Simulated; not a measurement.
Theory: DFT PBE, scalar-relativistic, plane waves, PAW. Settings: cutoff 420 eV, Γ-centred meshes spaced at most about 0.3 Å⁻¹, and about 0.25 Å⁻¹ or finer for metals (2π included), Gaussian smearing. No spin polarisation in the final relaxations.

Temperature and zero-point effects are left out. All come from trial cells, and lower structures may exist.

**Question.** These unrelaxed guesses for Na2ZrO2 are each relaxed within their symmetry. Order them by the energy at which they end, lowest first.
A.

```
CELL_PARAMETERS angstrom
-1.79952 1.79952 5.84471
1.79952 -1.79952 5.84471
1.79952 1.79952 -5.84471
ATOMIC_POSITIONS crystal
Na 0.65740 0.65740 0.00000
Na 0.34260 0.34260 0.00000
Zr 0.00000 0.00000 0.00000
O 0.86860 0.86860 0.00000
O 0.13140 0.13140 0.00000
```

B.

```
CELL_PARAMETERS angstrom
3.58671 0.00000 0.00000
-1.79336 3.10618 0.00000
0.00000 0.00000 6.41028
ATOMIC_POSITIONS crystal
Na 0.33333 0.66667 0.61665
Na 0.66667 0.33333 0.38335
Zr 0.00000 0.00000 0.00000
O 0.66667 0.33333 0.71801
O 0.33333 0.66667 0.28199
```

C.

```
CELL_PARAMETERS angstrom
1.59887 -6.14045 0.00000
1.59887 6.14045 0.00000
0.00000 0.00000 3.13278
ATOMIC_POSITIONS crystal
Na 0.64608 0.35392 0.50000
Na 0.35392 0.64608 0.50000
Zr 0.00000 0.00000 0.00000
O 0.20526 0.79474 0.00000
O 0.79474 0.20526 0.00000
```

**Answer.** B (ends in P-3m1, 0 meV/atom), A (ends in I4/mmm, 245 meV/atom), C (ends in Cmmm, 0.33 eV/atom).

Cells relaxed within their symmetry can be saddle points. Some candidate types were left out of the draw beforehand, so a known form may be missing.

Timing: 3 of the runs behind this (PBE cell relaxation; inputs of 5 atoms) needed 44 s to 5.8 min of wall time each, on one thread of Arm Neoverse V1. Launch command: `dft run input.yaml --threads 1 --pin off --max-ram 2560MiB --backend cpu --events-out ev --progress --plain --runs-dir out`. The hosts were shared, and the program was a development build.
